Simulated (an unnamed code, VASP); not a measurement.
# HO in VASP and in the unnamed code

Contents of POSCAR:

```
HO
1.0
    4.0600000000      0.0000000000      0.0000000000
    0.0000000000      4.0600000000      0.0000000000
    0.0000000000      0.0000000000      8.0000000000
H O
8 8
Direct
    0.9314547017      0.3090286492      0.1313115173
    0.1909713508      0.4314547017      0.3813115173
    0.0685452983      0.6909713508      0.6313115173
    0.8090286492      0.5685452983      0.8813115173
    0.4314547017      0.1909713508      0.6186884827
    0.6909713508      0.0685452983      0.3686884827
    0.5685452983      0.8090286492      0.1186884827
    0.3090286492      0.9314547017      0.8686884827
    0.0530220191      0.1890944851      0.2223702164
    0.3109055149      0.5530220191      0.4723702164
    0.9469779809      0.8109055149      0.7223702164
    0.6890944851      0.4469779809      0.9723702164
    0.5530220191      0.3109055149      0.5276297836
    0.8109055149      0.9469779809      0.2776297836
    0.4469779809      0.6890944851      0.0276297836
    0.1890944851      0.0530220191      0.7776297836
```

File INCAR.step1:

```
SYSTEM = HO
PREC = Accurate
ENCUT = 520
ISMEAR = -1
SIGMA = 0.05
LREAL = Auto
LASPH = .True.
NELM = 100
NBANDS = 42
GGA = PE
ALGO = Normal
EDIFF = 1E-4
LWAVE = .True.
LCHARG = .False.
```

The input INCAR.step2:

```
SYSTEM = HO
PREC = Accurate
ENCUT = 520
EDIFF = 1E-8
ISMEAR = -1
SIGMA = 0.05
LREAL = Auto
LASPH = .True.
NELM = 100
ALGO = Normal
ISIF = 2
LWAVE = .False.
LCHARG = .False.
METAGGA = R2SCAN
LMIXTAU = .True.
LEFG = .True.
NBANDS = 42
ISTART = 1
```

The input KPOINTS:

```
regular mesh
0
Gamma
  8 8 4
  0 0 0
```

Input for the unnamed code:

```yaml
crystal:
  lattice:
    - [4.06, 0.0, 0.0]
    - [0.0, 4.06, 0.0]
    - [0.0, 0.0, 8.0]
  atoms:
    - { symbol: H, position: [0.9314547017, 0.3090286492, 0.1313115173] }
    - { symbol: H, position: [0.1909713508, 0.4314547017, 0.3813115173] }
    - { symbol: H, position: [0.0685452983, 0.6909713508, 0.6313115173] }
    - { symbol: H, position: [0.8090286492, 0.5685452983, 0.8813115173] }
    - { symbol: H, position: [0.4314547017, 0.1909713508, 0.6186884827] }
    - { symbol: H, position: [0.6909713508, 0.0685452983, 0.3686884827] }
    - { symbol: H, position: [0.5685452983, 0.8090286492, 0.1186884827] }
    - { symbol: H, position: [0.3090286492, 0.9314547017, 0.8686884827] }
    - { symbol: O, position: [0.0530220191, 0.1890944851, 0.2223702164] }
    - { symbol: O, position: [0.3109055149, 0.5530220191, 0.4723702164] }
    - { symbol: O, position: [0.9469779809, 0.8109055149, 0.7223702164] }
    - { symbol: O, position: [0.6890944851, 0.4469779809, 0.9723702164] }
    - { symbol: O, position: [0.5530220191, 0.3109055149, 0.5276297836] }
    - { symbol: O, position: [0.8109055149, 0.9469779809, 0.2776297836] }
    - { symbol: O, position: [0.4469779809, 0.6890944851, 0.0276297836] }
    - { symbol: O, position: [0.1890944851, 0.0530220191, 0.7776297836] }
kpoints:
  mp_grid: { grid: [8, 8, 4] }
scf:
  occupations: { method: fermi_dirac, width: 0.05 }
hamiltonian:
  xc: r2scan
  pseudopotentials: { kind: paw }
output:
  forces: true
  stress: true
  populations: true
  efg:
    quadrupole_moments_barn: { H: 0.00285783, O: -0.02558 }
    contact_densities: true
```

Alike in both runs: task electric field gradients; functional r2SCAN; k mesh 8 × 8 × 4; occupations fermi-dirac, width 0.05 eV; no spin polarisation.

```csv
,VASP,unnamed code
version,VASP 6.6.1,unnamed code
potentials or method,"VASP PAW PBE potentials, release 64 (H, O)","plane-wave PAW, scalar-relativistic"
plane-wave cutoff (eV),520,500
valence electrons in the cell,56,56
```

|  | VASP | unnamed code | unnamed code less VASP |
| --- | --- | --- | --- |
| gap on the k mesh at the Fermi level (eV) | 5.26 | 5.30 | +0.043 |
| pressure (GPa) | -2.8 | -3.2 | -0.42 |
| largest component of the traceless stress (GPa) | 1.20 | 0.89 | -0.309 |
| rms of the force components (eV/Å) | 0.170 | 0.255 | +0.0846 |
| Vzz of the field gradient on the site that differs most (V/Å²) | 286.9 | 279.8 | -7.05 |

Atom by atom the forces differ by 0.131 eV/Å (rms over components). One of these differences is far larger than is usual between the two programs; its cause wasn't traced.

Caveats: the PAW data sets were made with another functional, which shifts forces and pressure a little (VASP). r2SCAN opens gaps a little over a GGA but as a rule still falls short of measured ones. A k mesh can miss the band edges.

Run times:

|  | VASP | unnamed code |
| --- | --- | --- |
| wall time | not given | 54 s |
| run on | 1 core | 1 thread |
| processor | Intel Xeon 6975P-C (Granite Rapids) | Arm Neoverse V2 |
| launch command | `mpirun -np 1 vasp_std > vasp.out` | `dft run input.yaml --threads 1 --pin off --max-ram 2560MiB --backend cpu --events-out ev --progress --plain --runs-dir out` |

Each run was timed once on a shared host, so it is rough. A run may also have computed things that aren't shown. The unnamed code was a development build. These times show the scale of the cost.
